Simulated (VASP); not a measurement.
# MoS2 in VASP: notebook

One slab, MoS2, is run at these levels: PBE+D3(BJ); tasks: single point.

Program: VASP 6.6.1. These are calculated values, not measurements. Logs are shortened: lines on timing, memory, paths and dates and some standing lists are left out, and cuts for length are marked.

### 1 The structure

The cell holds a slab with vacuum, 3 atoms: a = 3.154 Å, b = 3.154 Å, c = 32.000 Å, α = 90.00°, β = 90.00°, γ = 120.00°.

The cell was built by a generator and needn't be a form met in nature.

### 2 Single point, PBE+D3(BJ)

INCAR

```
SYSTEM = MoS2
PREC = Accurate
ENCUT = 520
EDIFF = 1E-7
ISMEAR = 0
SIGMA = 0.02
LREAL = .False.
LASPH = .True.
NELM = 100
ALGO = Normal
ISIF = 2
LWAVE = .False.
LCHARG = .True.
LDIPOL = .True.
IDIPOL = 3
DIPOL = 0.5 0.5 0.500
GGA = PE
IVDW = 12
LELF = .True.
LVHAR = .True.
LVACPOTAV = .True.
NBANDS = 20
```

KPOINTS

```
regular mesh
0
Gamma
  12 12 1
  0 0 0
```

POSCAR

```
MoS2
1.0
    3.1540364383      0.0000000000      0.0000000000
   -1.5770182191      2.7314756800      0.0000000000
    0.0000000000      0.0000000000     32.0000000000
Mo S
1 2
Direct
    0.0000000000      0.0000000000      0.5000000000
    0.3333333333      0.6666666667      0.5489830189
    0.3333333333      0.6666666667      0.4510169811
```

Potentials or basis: VASP PAW PBE potentials, release 64 (Mo_sv, S).

Command:

```sh
$ cat potpaw_PBE.64/Mo_sv/POTCAR potpaw_PBE.64/S/POTCAR > POTCAR
$ mpirun -np 1 vasp_std > vasp.out
```

OUTCAR:

```text
SYSTEM = MoS2
   PREC = Accurate
   ENCUT = 520
   EDIFF = 1E-7
   ISMEAR = 0
   LREAL = .False.
   LASPH = .True.
   NELM = 100
   ISIF = 2
   GGA = PE
   IVDW = 12
 IVDW          = 12

 ion  position               nearest neighbor table
   1  0.000  0.000  0.500-   2 2.40   3 2.40   2 2.40   3 2.40   2 2.40   3 2.40
   2  0.333  0.667  0.549-   1 2.40   1 2.40   1 2.40
   3  0.333  0.667  0.451-   1 2.40   1 2.40   1 2.40

  LATTYP: Found a hexagonal cell.
 ALAT       =     3.1540364383
 C/A-ratio  =    10.1457293300

  Lattice vectors:

 A1 = (   3.1540364383,   0.0000000000,   0.0000000000)
 A2 = (  -1.5770182191,   2.7314756800,   0.0000000000)
 A3 = (   0.0000000000,   0.0000000000,  32.0000000000)

Analysis of symmetry for initial positions (statically):
=====================================================================
 Subroutine PRICEL returns:
 Original cell was already a primitive cell.

 Routine SETGRP: Setting up the symmetry group for a
 hexagonal supercell.

 Subroutine GETGRP returns: Found 12 space group operations
 (whereof 12 operations were pure point group operations)
 out of a pool of 24 trial point group operations.

The static configuration has the point symmetry D_3h.

Analysis of symmetry for dynamics (positions and initial velocities):
=====================================================================
 Subroutine PRICEL returns:
 Original cell was already a primitive cell.

 Routine SETGRP: Setting up the symmetry group for a
 hexagonal supercell.

 Subroutine GETGRP returns: Found 12 space group operations
 (whereof 12 operations were pure point group operations)
 out of a pool of 24 trial point group operations.

The dynamic configuration has the point symmetry D_3h.

 Subroutine INISYM returns: Found 12 space group operations
 (whereof 12 operations are pure point group operations),
 and found     1 'primitive' translations

----------------------------------------------------------------------------------------

                                     Primitive cell

  volume of cell :     275.6856

  direct lattice vectors                    reciprocal lattice vectors
     3.154036438  0.000000000  0.000000000     0.317054042  0.183051236  0.000000000
    -1.577018219  2.731475680  0.000000000     0.000000000  0.366102472  0.000000000
     0.000000000  0.000000000 32.000000000     0.000000000  0.000000000  0.031250000

  length of vectors
     3.154036438  3.154036438 32.000000000     0.366102472  0.366102472  0.031250000

  position of ions in fractional coordinates (direct lattice)
     0.000000000  0.000000000  0.500000000
     0.333333333  0.666666667  0.548983019
     0.333333333  0.666666667  0.451016981

  ion indices of the primitive-cell ions
   primitive index   ion index
                 1           1
                 2           2
                 3           3

----------------------------------------------------------------------------------------

 KPOINTS: regular mesh

Automatic generation of k-mesh.
 Grid dimensions read from file:
 generate k-points for:   12   12    1

 Generating k-lattice:

  Cartesian coordinates                     Fractional coordinates (reciprocal lattice)
     0.026421170  0.015254270  0.000000000     0.083333333  0.000000000  0.000000000
     0.000000000  0.030508539  0.000000000     0.000000000  0.083333333  0.000000000
     0.000000000  0.000000000  0.031250000     0.000000000  0.000000000  1.000000000

  Length of vectors
     0.030508539  0.030508539  0.031250000

  Shift w.r.t. Gamma in fractional coordinates (k-lattice)
     0.000000000  0.000000000  0.000000000

 Subroutine IBZKPT returns following result:
 ===========================================

 Found     19 irreducible k-points:

 Following reciprocal coordinates:
            Coordinates               Weight
  0.000000  0.000000  0.000000      1.000000
  0.083333 -0.000000  0.000000      6.000000
  0.166667  0.000000  0.000000      6.000000
  0.250000  0.000000  0.000000      6.000000
  0.333333 -0.000000  0.000000      6.000000
  0.416667  0.000000  0.000000      6.000000
[... 11 lines left out ...]
  0.333333  0.250000  0.000000     12.000000
  0.333333  0.333333  0.000000      2.000000
   k-points           NKPTS =     19   k-points in BZ     NKDIM =     19   number of bands    NBANDS=     20
   number of dos      NEDOS =    301   number of ions     NIONS =      3
   total plane-waves  NPLWV = 138240
   dimension x,y,z NGX =    24 NGY =   24 NGZ =  240
   dimension x,y,z NGXF=    48 NGYF=   48 NGZF=  480
   ions per type =               1   2
   NGX,Y,Z   is equivalent  to a cutoff of  12.65, 12.65, 12.47 a.u.
   NGXF,Y,Z  is equivalent  to a cutoff of  25.30, 25.30, 24.94 a.u.
 SYSTEM =  MoS2
   PREC   = accura    normal or accurate (medium, high low for compatibility)
   ISTART =      0    job   : 0-new  1-cont  2-samecut
   ICHARG =      2    charge: 1-file 2-atom 10-const
   ISPIN  =      1    spin polarized calculation?
   LNONCOLLINEAR =      F non collinear calculations
   LSORBIT =      F    spin-orbit coupling
   LASPH  =      T    aspherical Exc in radial PAW
   ENCUT  =  520.0 eV  38.22 Ry    6.18 a.u.   5.86  5.86 59.50*2*pi/ulx,y,z
   NELM   =    100;   NELMIN=  2; NELMDL= -5     # of ELM steps
   EDIFF  = 0.1E-06   stopping-criterion for ELM
   LREAL  =      F    real-space projection
   EDIFFG = 0.1E-05   stopping-criterion for IOM
   NSW    =      0    number of steps for IOM
   IBRION =     -1    ionic relax: 0-MD 1-quasi-New 2-CG
   NFREE  =      0    steps in history (QN), initial steepest desc. (CG)
   ISIF   =      2    stress and relaxation
   ISYM   =      2    0-nonsym 1-usesym 2-fastsym
   POTIM  = 0.5000    time-step for ionic-motion
   TEBEG  =    0.0;   TEEND  =   0.0 temperature during run
   PSTRESS=    0.0 pullay stress
   NELECT =      26.0000    total number of electrons
   NUPDOWN=      -1.0000    fix difference up-down
   EMIN   =  10.00;   EMAX   =-10.00  energy-range for DOS
   EFERMI =   0.00;   METHOD = LEGACY
   ISMEAR =     0;   SIGMA  =   0.02  broadening in eV -4-tet -1-fermi 0-gaus
   EFERMI_NEDOS =   21; number of points for ismear=-14 and -15
   IALGO  =     38    algorithm
   IMIX   =      4    mixing-type and parameters
     AMIX     =   0.40;   BMIX     =  1.00
     AMIX_MAG =   1.60;   BMIX_MAG =  1.00
  volume/ion in A,a.u.               =      91.90       620.14
  Fermi-wavevector in a.u.,A,eV,Ry     =   0.745180  1.408186  7.555226  0.555293
  Thomas-Fermi vector in A             =   1.840706
   LORBIT       =      0    0 simple, 1 ext, 2 COOP (PROOUT), +10 PAW based schemes
   GGA     = PE    functional components
   LHFCALC =     F    Hartree Fock is set to
   AEXX    =    0.0000 exact exchange contribution
   IVDW    =    12    specifies the selected vdW correction
   LEPSILON=     F    determine dielectric tensor
   LRPA    =     F    only Hartree local field effects (RPA)
 non-spin polarized calculation
 Gauss-broadening in eV      SIGMA  =   0.02
  energy-cutoff  :      520.00
  volume of cell :      275.69
 maximum number of plane-waves:      7474
 NGX is ok and might be reduce to    24
   NGX = 11   NGY = 11   NGZ =119

 dipolmoment           0.000000      0.000000      0.000000 electrons x Angstroem

 number of electron      26.0000001 magnetization

 dipolmoment           0.000000      0.000000     -0.000000 electrons x Angstroem

 Free energy of the ion-electron system (eV)
  ---------------------------------------------------
  ext. energy  EPLUGINS =         0.00000000
  ---------------------------------------------------
  free energy    TOTEN  =       -21.84375246 eV

  energy without entropy =      -21.84375246  energy(sigma->0) =      -21.84375246

 E-fermi :  -3.3023     XC(G=0):  -2.4265

 val. band max:       -3.4216892718   @ k =   0.3333   0.3333   0.0000
 cond. band min:      -1.6405900122   @ k =   0.3333   0.3333   0.0000
 fundamental gap:      1.7810992597
 Fermi energy:        -3.3022602086

 k-point     1 :       0.0000    0.0000    0.0000
  band No.  band energies     occupation
      1     -64.2568      2.00000
      2     -38.4165      2.00000
      3     -38.1783      2.00000
      4     -38.1783      2.00000
      5     -17.5827      2.00000
      6     -16.2807      2.00000
[... 12 lines left out ...]
     19       2.1081      0.00000
     20       2.5237      0.00000

 k-point     2 :       0.0833   -0.0000    0.0000
  band No.  band energies     occupation
      1     -64.2540      2.00000
      2     -38.4110      2.00000
      3     -38.2063      2.00000
      4     -38.1847      2.00000
      5     -17.4764      2.00000
      6     -16.2362      2.00000
[... 12 lines left out ...]
     19       2.2470      0.00000
     20       2.6695      0.00000

 k-point     3 :       0.1667    0.0000    0.0000
  band No.  band energies     occupation
      1     -64.2463      2.00000
      2     -38.3960      2.00000
      3     -38.2821      2.00000
      4     -38.2020      2.00000
      5     -17.1737      2.00000
      6     -16.1097      2.00000
[... 12 lines left out ...]
     19       2.6528      0.00000
     20       3.0902      0.00000

 k-point     4 :       0.2500    0.0000    0.0000
  band No.  band energies     occupation
      1     -64.2357      2.00000
      2     -38.3843      2.00000
      3     -38.3754      2.00000
      4     -38.2255      2.00000
      5     -16.7246      2.00000
      6     -15.9236      2.00000
[... 12 lines left out ...]
     19       3.2892      0.00000
     20       3.7808      0.00000

 k-point     5 :       0.3333   -0.0000    0.0000
  band No.  band energies     occupation
      1     -64.2252      2.00000
      2     -38.4848      2.00000
      3     -38.3548      2.00000
      4     -38.2489      2.00000
      5     -16.2186      2.00000
      6     -15.7184      2.00000
[... 12 lines left out ...]
     19       4.0162      0.00000
     20       4.5208      0.00000

 k-point     6 :       0.4167    0.0000    0.0000
  band No.  band energies     occupation
      1     -64.2174      2.00000
      2     -38.5575      2.00000
      3     -38.3396      2.00000
      4     -38.2660      2.00000
      5     -15.7949      2.00000
      6     -15.5530      2.00000
[... 12 lines left out ...]
     19       4.3816      0.00000
     20       4.5530      0.00000

 k-point     7 :       0.5000    0.0000    0.0000
  band No.  band energies     occupation
      1     -64.2146      2.00000
      2     -38.5839      2.00000
      3     -38.3341      2.00000
      4     -38.2722      2.00000
      5     -15.6241      2.00000
      6     -15.4885      2.00000
[... 12 lines left out ...]
     19       4.5016      0.00000
     20       4.8706      0.00000
[... 162 lines left out ...]
 k-point    15 :       0.3333    0.1667    0.0000
  band No.  band energies     occupation
      1     -64.2146      2.00000
      2     -38.5333      2.00000
      3     -38.3341      2.00000
      4     -38.3250      2.00000
      5     -15.6468      2.00000
      6     -15.4710      2.00000
[... 12 lines left out ...]
     19       5.2241      0.00000
     20       5.2302      0.00000

 k-point    16 :       0.4167    0.1667    0.0000
  band No.  band energies     occupation
      1     -64.2121      2.00000
      2     -38.5508      2.00000
      3     -38.3360      2.00000
      4     -38.3293      2.00000
      5     -15.4974      2.00000
      6     -15.4094      2.00000
[... 12 lines left out ...]
     19       5.7479      0.00000
     20       5.7875      0.00000

 k-point    17 :       0.2500    0.2500    0.0000
  band No.  band energies     occupation
      1     -64.2146      2.00000
      2     -38.5093      2.00000
      3     -38.3497      2.00000
      4     -38.3341      2.00000
      5     -15.6543      2.00000
      6     -15.4651      2.00000
[... 12 lines left out ...]
     19       4.9772      0.00000
     20       5.2433      0.00000

 k-point    18 :       0.3333    0.2500    0.0000
  band No.  band energies     occupation
      1     -64.2107      2.00000
      2     -38.5143      2.00000
      3     -38.3903      2.00000
      4     -38.3266      2.00000
      5     -15.4242      2.00000
      6     -15.3609      2.00000
[... 12 lines left out ...]
     19       4.8499      0.00000
     20       5.9100      0.00000

 k-point    19 :       0.3333    0.3333    0.0000
  band No.  band energies     occupation
      1     -64.2093      2.00000
      2     -38.4835      2.00000
      3     -38.4381      2.00000
      4     -38.3238      2.00000
      5     -15.3413      2.00000
      6     -15.3172      2.00000
[... 12 lines left out ...]
     19       4.2042      0.00000
     20       6.2245      0.00000

------------------------ aborting loop because EDIFF is reached ----------------------------------------

 vacuum level on the upper side and lower side of the slab       (xc-potential included)        -0.111        -0.111

 Edisp (eV)   -0.95738

 E8    (eV) :    -0.4144

  FORCE on cell =-STRESS in cart. coord.  units (eV):
  Direction    XX          YY          ZZ          XY          YZ          ZX
  --------------------------------------------------------------------------------------
  -------------------------------------------------------------------------------------
  Total      -0.03909    -0.03909    -0.06404    -0.00000     0.00000     0.00000
  in kB      -0.22716    -0.22716    -0.37219    -0.00000     0.00000     0.00000
  external pressure =       -0.28 kB  Pullay stress =        0.00 kB

 VOLUME and BASIS-vectors are now :
 -----------------------------------------------------------------------------
  energy-cutoff  :      520.00
  volume of cell :      275.69
      direct lattice vectors                 reciprocal lattice vectors
     3.154036438  0.000000000  0.000000000     0.317054042  0.183051236  0.000000000
    -1.577018219  2.731475680  0.000000000     0.000000000  0.366102472  0.000000000
     0.000000000  0.000000000 32.000000000     0.000000000  0.000000000  0.031250000

 POSITION                                       TOTAL-FORCE (eV/Angst)
 -----------------------------------------------------------------------------------
      0.00000      0.00000     16.00000         0.000000      0.000000      0.000000
     -0.00000      1.82098     17.56746        -0.000000     -0.000000     -0.012744
     -0.00000      1.82098     14.43254        -0.000000      0.000000      0.012744
 -----------------------------------------------------------------------------------
    total drift:                                0.000000     -0.000000     -0.000000

  FREE ENERGIE OF THE ION-ELECTRON SYSTEM (eV)
  ---------------------------------------------------
  free  energy   TOTEN  =       -22.8011281431 eV

  energy  without entropy=      -22.8011281431  energy(sigma->0) =      -22.80112814

 vacuum level on the upper side and lower side of the slab         2.471         2.471
```

Wall time 1.8 min (1 thread of Intel Xeon Platinum 8488C (Sapphire Rapids), shared host); peak memory 0.4 GiB.

What came out:

* Free energy: -22.8011 eV
* Largest force: 0.013 eV/Å
* Band gap on the k mesh: 1.78 eV, direct
* Dispersion energy per atom: -0.319 eV
* Ionisation potential of the upper face: 5.89 eV

Forces in eV/Å, atoms in the order of the input:
```
Mo   0.000  0.000  0.000
S    0.000  0.000 -0.013
S    0.000  0.000  0.013
```

Expect the measured gap to be larger: semilocal functionals such as PBE lack the derivative discontinuity.

### 3 Single point, PBE+D3(BJ)

INCAR

```
SYSTEM = MoS2
PREC = Accurate
ENCUT = 520
EDIFF = 1E-6
ISMEAR = 0
SIGMA = 0.02
LREAL = .False.
LASPH = .True.
NELM = 100
ALGO = Fast
ISIF = 2
LWAVE = .False.
LCHARG = .False.
LDIPOL = .True.
IDIPOL = 3
DIPOL = 0.5 0.5 0.500
GGA = PE
IVDW = 12
NBANDS = 20
```

KPOINTS

```
Automatic mesh
0
Gamma
  12 12 1
  0 0 0
```

POSCAR is that of step 2.

Potentials or basis: VASP PAW PBE potentials, release 64 (Mo_sv, S).

Command:

```sh
$ cat potpaw_PBE.64/Mo_sv/POTCAR potpaw_PBE.64/S/POTCAR > POTCAR
$ mpirun -np 1 vasp_std > vasp.out
```

It took 90 s on 1 thread of Intel Xeon Platinum 8488C (Sapphire Rapids), shared host; peak memory 0.42 GiB.

It converged, with:

| Property | Result |
| --- | --- |
| Free energy | -22.8011 eV |
| Largest force | 0.013 eV/Å |
| Band gap on the k mesh | 1.78 eV, direct |
| Dispersion energy per atom | -0.319 eV |

Forces on the atoms (eV/Å):
```
Mo   0.000  0.000  0.000
S    0.000  0.000 -0.013
S    0.000  0.000  0.013
```

Levels at points of the mesh, in eV from the valence-band top:
| k point | band 10 | band 11 | band 12 | band 13 | band 14 | band 15 | band 16 | band 17 |
| --- | --- | --- | --- | --- | --- | --- | --- | --- |
| (0.00, 0.00, 0.00) | -1.86 | -1.45 | -1.45 | -0.09 | 2.84 | 2.84 | 3.07 | 3.07 |
| (0.50, 0.00, 0.00) | -3.15 | -1.95 | -0.91 | -0.65 | 2.35 | 2.85 | 3.92 | 4.38 |

PBE gaps usually lie below the measured ones, often by a third to a half.

(Continued in part 2 of 2.)
